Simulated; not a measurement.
## Li₆TeO₆ — ¹⁷O NMR of the central transition

Cell: an entry of the Crystallography Open Database (COD) whose atoms were relaxed with PBE, the cell held.

```cif
data_Li6TeO6
_symmetry_space_group_name_H-M 'R-3:H'
_symmetry_Int_Tables_number 148
_cell_length_a 7.9199
_cell_length_b 7.9199
_cell_length_c 6.9644
_cell_angle_alpha 90.000
_cell_angle_beta 90.000
_cell_angle_gamma 120.000
loop_
_atom_site_label
_atom_site_type_symbol
_atom_site_symmetry_multiplicity
_atom_site_Wyckoff_symbol
_atom_site_fract_x
_atom_site_fract_y
_atom_site_fract_z
Li Li 18 f 0.2667 0.2361 0.3252
Te Te 3 a 0.0000 0.0000 0.0000
O O 18 f 0.4411 0.1703 0.4947
```

One atom of each set is listed; the run and its k-mesh use a cell of 13 atoms with edges of 5.13, 5.13, 5.13 Å.

All values are calculated (DFT, r2SCAN, plane waves and PAW (field gradients read without the response of the frozen cores, which leaves them typically 4 to 6 % off), scalar-relativistic, 500 eV cutoff, Γ-centred 5×5×5 k-points, Fermi–Dirac smearing 0.02 eV), not measured.

¹⁷O has I = 5/2 and Q = -25.58 mb (Pyykkö 2018); at 9.4 T its Larmor frequency is ν₀ = 54.3 MHz. Only the quadrupole interaction is simulated: positions count from each site's isotropic chemical shift, and shift anisotropy, dipolar and J coupling are left out.

Problem. What does the ¹⁷O spectrum (static powder) show for each site?

Solution. 

```json
{"site": "O", "first shell": "5 Li at 1.95–2.37 Å, 1 Te at 1.95 Å", "C_Q (MHz)": "-6.96", "η": "0.10", "P_Q (MHz)": "6.98", "δ_QIS (ppm)": "-99.1", "breadth (kHz)": "30.4"}
```

δ_QIS = −(ν_Q²/30ν₀²)[I(I+1) − 3/4](1 + η²/3) × 10⁶ ppm with ν_Q = 3|C_Q|/[2I(2I−1)]; it falls as 1/B₀² in ppm, and the breadth as 1/B₀ in kHz.

At O V_zz points along its one bond to Te (within 1°).

The largest force is 0.5 eV/Å, so the atoms aren't at the calculated equilibrium and relaxing them would move these values. Without spin–orbit coupling the gradients at and beside Te can be off by some per cent, at some sites by more.

The run took 25 s of wall time (25 s of CPU time) and 0.77 GiB at its peak, on 1 thread of Intel Xeon Platinum 8259CL CPU @ 2.50GHz (Skylake/Cascade Lake) (x86_64; 16 cores open to the job, memory cap 3.0 GiB, no GPU), a shared host with a load of 0.6 a core.
